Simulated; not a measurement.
The guess for Zn₅Ge₂O was made by a generator: random cell by space group and Wyckoff sites (P4/mmm, No. 123). The dimensions are guesses.

```cif
data_structure
_symmetry_space_group_name_H-M 'P 1'
_symmetry_Int_Tables_number 1
_cell_length_a 3.8528
_cell_length_b 3.8528
_cell_length_c 9.6418
_cell_angle_alpha 90.000
_cell_angle_beta 90.000
_cell_angle_gamma 90.000
_cell_volume 143.12
loop_
_atom_site_label
_atom_site_type_symbol
_atom_site_fract_x
_atom_site_fract_y
_atom_site_fract_z
_atom_site_occupancy
Zn1 Zn 0.50000 0.50000 0.22233 1
Zn2 Zn 0.50000 0.50000 0.77767 1
Zn3 Zn 0.00000 0.00000 0.50000 1
Zn4 Zn 0.50000 0.50000 0.00000 1
Zn5 Zn 0.50000 0.50000 0.50000 1
Ge1 Ge 0.00000 0.00000 0.70382 1
Ge2 Ge 0.00000 0.00000 0.29618 1
O1 O 0.00000 0.00000 0.00000 1
```

Level of theory: DFT PBE, scalar-relativistic, plane waves, PAW. Cutoff 420 eV, Gaussian smearing, Γ-centred meshes. Cell and atoms relax first on a coarse mesh, the cell is then made exact in the group found at 0.06 to 0.08 Å, and last on a converged mesh; the steps can't lower the symmetry of their start. No spin polarisation.

A guess keeps its type if space group and coordination stay and the shape of the cell changes little (axis ratios within about 15 %, angles within 6°); the volume may change.

Problem. Does this structure survive the relaxation?

Solution. It doesn't keep its type. The symmetry stays P4/mmm (No. 123). The volume per atom shrinks by 2.5 %, from 17.9 to 17.4 Å³. The shortest distance goes from 1.97 Å (Zn–Ge) to 1.91 Å (Ge–O). The ratio c/a of the conventional cell changes by a factor of 1.10. Counting neighbours within 15 % of an atom's shortest distance, the start has Ge 1, O 6, Zn 1/2/6 and the end Ge 1, O 2, Zn 4/6. In detail, at the end Zn on a site of symmetry 4mm is surrounded by 2 Zn at 2.50–2.59 Å and 4 Ge at 2.70 Å; around Ge lie 1 O at 1.91 Å and 4 Zn at 2.70 Å; O has 2 Ge at 1.91 Å and 4 Zn at 2.62 Å; 3 more sites not described.

```
Zn Ge O
1.0
     3.70227    0.00000    0.00000
     0.00000    3.70227    0.00000
     0.00000    0.00000   10.18021
Zn Ge O
5 2 1
Direct
  0.50000 0.50000 0.25430
  0.50000 0.50000 0.74570
  0.00000 0.00000 0.50000
  0.50000 0.50000 0.00000
  0.50000 0.50000 0.50000
  0.00000 0.00000 0.81230
  0.00000 0.00000 0.18770
  0.00000 0.00000 0.00000
```

Formation energies are uncorrected and refer to the elements' standard structures at the same level (O₂ as a molecule).

Problem. At what energy does it end?

Solution. +0.01 eV/atom. The formation energy is too near zero to say whether this cell lies below the elements.

The last run used an 8×8×4 mesh (in the run's order of axes) for its 8-atom cell and Gaussian smearing of 0.10 eV. For metals, differences of a few meV/atom aren't resolved. A structure relaxed within its symmetry needn't be a true minimum. Another cell of the same search, in P-3m1, lies 173 meV/atom lower, so this cell isn't the stable form at this level.

In counts of neighbours, a slash parts the counts of unlike sites.

Time and hardware: 3 of the runs behind this (PBE cell relaxation; inputs of 8 atoms) needed 56 s to 4.1 min of wall time each, on one thread of Arm Neoverse V2. Launch command: `dft run input.yaml --threads 1 --pin off --max-ram 2560MiB --backend cpu --events-out ev --progress --plain --runs-dir out`. The hosts were shared with other jobs. The program was a development build.
